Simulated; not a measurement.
AlH₃: start and end of a relaxation

A trial structure of AlH₃ was built thus: perovskite family, tilts a0a0c+, polar shift along [111] (Pc, No. 7) (A site vacant; B site Al; X site H). Its size is a rough estimate.

start.cif

```cif
data_structure
_symmetry_space_group_name_H-M 'Pc'
_symmetry_Int_Tables_number 7
_cell_length_a 4.1281
_cell_length_b 5.8380
_cell_length_c 5.8380
_cell_angle_alpha 90.000
_cell_angle_beta 90.000
_cell_angle_gamma 90.000
_cell_volume 140.70
loop_
_atom_site_label
_atom_site_type_symbol
_atom_site_symmetry_multiplicity
_atom_site_Wyckoff_symbol
_atom_site_fract_x
_atom_site_fract_y
_atom_site_fract_z
_atom_site_occupancy
Al1 Al 2 a 0.98066 0.75000 0.01934 1
H1 H 2 a 0.00000 0.53513 0.28513 1
H2 H 2 a 0.00000 0.03513 0.21487 1
H3 H 2 a 0.50000 0.75000 0.00000 1
```

All numbers below come from an electronic-structure code, DFT PBE, scalar-relativistic, plane waves, PAW. Cutoff 420 eV, Gaussian smearing, Γ-centred meshes. Cell and atoms relax first on a coarse mesh and then on a converged one. In between, the cell is made exact in the group found at 0.06 Å. The steps can't lower the symmetry of their start. No spin polarisation.

end.cif

```cif
data_structure
_symmetry_space_group_name_H-M 'P4/mbm'
_symmetry_Int_Tables_number 127
_cell_length_a 4.7197
_cell_length_b 4.7197
_cell_length_c 3.4308
_cell_angle_alpha 90.000
_cell_angle_beta 90.000
_cell_angle_gamma 90.000
_cell_volume 76.42
loop_
_atom_site_label
_atom_site_type_symbol
_atom_site_symmetry_multiplicity
_atom_site_Wyckoff_symbol
_atom_site_fract_x
_atom_site_fract_y
_atom_site_fract_z
_atom_site_occupancy
Al1 Al 2 a 0.00000 0.00000 0.00000 1
H1 H 4 g 0.68897 0.18897 0.00000 1
H2 H 2 b 0.00000 0.00000 0.50000 1
```

The symmetry goes from Pc (No. 7) to P4/mbm (No. 127). The volume per atom shrinks by 45.7 %, from 17.6 to 9.6 Å³. The shortest distance goes from 1.99 Å (Al–H) to 1.72 Å (Al–H). The energy falls by about 0.45 eV/atom (the start's value is from the coarse mesh). The end is written in a standard setting, so origin, axes and order of atoms can differ from the start's.

- Volume per atom: 9.55 Å³
- Density: 1.30 g/cm³
- Formation energy: +0.008 eV/atom
- Gap on the 6×6×8 mesh of the 8-atom cell: 0.81 eV

The zero of energy is the elements' standard structures at the same level (H₂ as a molecule); no fitted shifts are applied. The formation energy is too near zero to say whether this cell lies below the elements.

The last run used Gaussian smearing of 0.02 eV. Kohn–Sham gaps at this level usually fall short of measured ones. With hydrogen, zero-point motion can shift formation energies by some tens of meV/atom. Symmetry constrained the relaxation, so the result can be a saddle point. In all, the 4 runs took 70 s on 1 thread of Intel(R) Xeon(R) Platinum 8259CL CPU @ 2.50GHz (Skylake/Cascade Lake) (shared host).
